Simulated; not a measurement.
Level of theory: DFT PBE, scalar-relativistic, plane waves, PAW. All cells share a 420 eV cutoff and Γ-centred k meshes spaced at most about 0.3 Å⁻¹ (about 0.25 or finer for metals, 2π included). Spin is collinear in cells that carry moments; the others ran without spin or lost their moments.

Temperature and zero-point effects are left out.

Two forms of Li4TaO were relaxed alike.

A. (no moments)

```cif
data_structure
_symmetry_space_group_name_H-M 'P4/mmm'
_symmetry_Int_Tables_number 123
_cell_length_a 2.6668
_cell_length_b 2.6668
_cell_length_c 13.2639
_cell_angle_alpha 90.000
_cell_angle_beta 90.000
_cell_angle_gamma 90.000
_cell_volume 94.33
loop_
_atom_site_label
_atom_site_type_symbol
_atom_site_symmetry_multiplicity
_atom_site_Wyckoff_symbol
_atom_site_fract_x
_atom_site_fract_y
_atom_site_fract_z
_atom_site_occupancy
Li1 Li 2 h 0.50000 0.50000 0.32263 1
Li2 Li 2 h 0.50000 0.50000 0.92875 1
Ta1 Ta 1 b 0.00000 0.00000 0.50000 1
O1 O 1 a 0.00000 0.00000 0.00000 1
```

B. (parallel moments up to 0.7 μB)

```cif
data_structure
_symmetry_space_group_name_H-M 'P4/mmm'
_symmetry_Int_Tables_number 123
_cell_length_a 7.3098
_cell_length_b 7.3098
_cell_length_c 3.9293
_cell_angle_alpha 90.000
_cell_angle_beta 90.000
_cell_angle_gamma 90.000
_cell_volume 209.96
loop_
_atom_site_label
_atom_site_type_symbol
_atom_site_symmetry_multiplicity
_atom_site_Wyckoff_symbol
_atom_site_fract_x
_atom_site_fract_y
_atom_site_fract_z
_atom_site_occupancy
Li1 Li 4 n 0.79629 0.50000 0.00000 1
Ta1 Ta 1 d 0.50000 0.50000 0.50000 1
O1 O 1 c 0.50000 0.50000 0.00000 1
```

Problem. Which form is favoured at zero pressure, and by what margin per atom?

Solution. A is lower, by 0.45 eV/atom. A has space group P4/mmm (No. 123), 15.7 Å³/atom and no gap on its mesh; B has space group P4/mmm (No. 123), 35.0 Å³/atom and no gap. Counting Li or Ta atoms around O (for each partner element, those within 1.25 times its shortest distance or 1.15 times the sum of covalent radii, where it is the nearest in units of that sum or under 1.3; a plus sign parts groups by distance over the sum of covalent radii), A has O 8 and B has O 2+4. Their magnetic states differ too. The denser one is the lower, and pressure would at first widen the difference. In A, around Li on its first site lie 4 Li at 2.67 Å, 4 Ta at 3.02 Å and 1 Li at 3.33 Å; Ta has 4 Ta at 2.67 Å and 8 Li at 3.02 Å; O is surrounded by 8 Li at 2.11 Å and 4 O at 2.67 Å; 1 more site not described. In B, Li has 1 O at 2.17 Å, 2 Ta at 2.92 Å and 3 Li at 2.98–3.06 Å; Ta is surrounded by 2 O at 1.96 Å and 8 Li at 2.92 Å; O has 2 Ta at 1.96 Å and 4 Li at 2.17 Å. Both come from invented guesses.

Spin–orbit coupling, which can matter for Ta, is left out. A magnetic state wasn't ruled out in cells without spin, among them P4/mmm at 15.7 Å³/atom. The magnetic state reached may not be the lowest. Cells relaxed within their symmetry can be saddle points. Some structure types and database cells were kept out of the candidates from the start, so a known form may be missing.
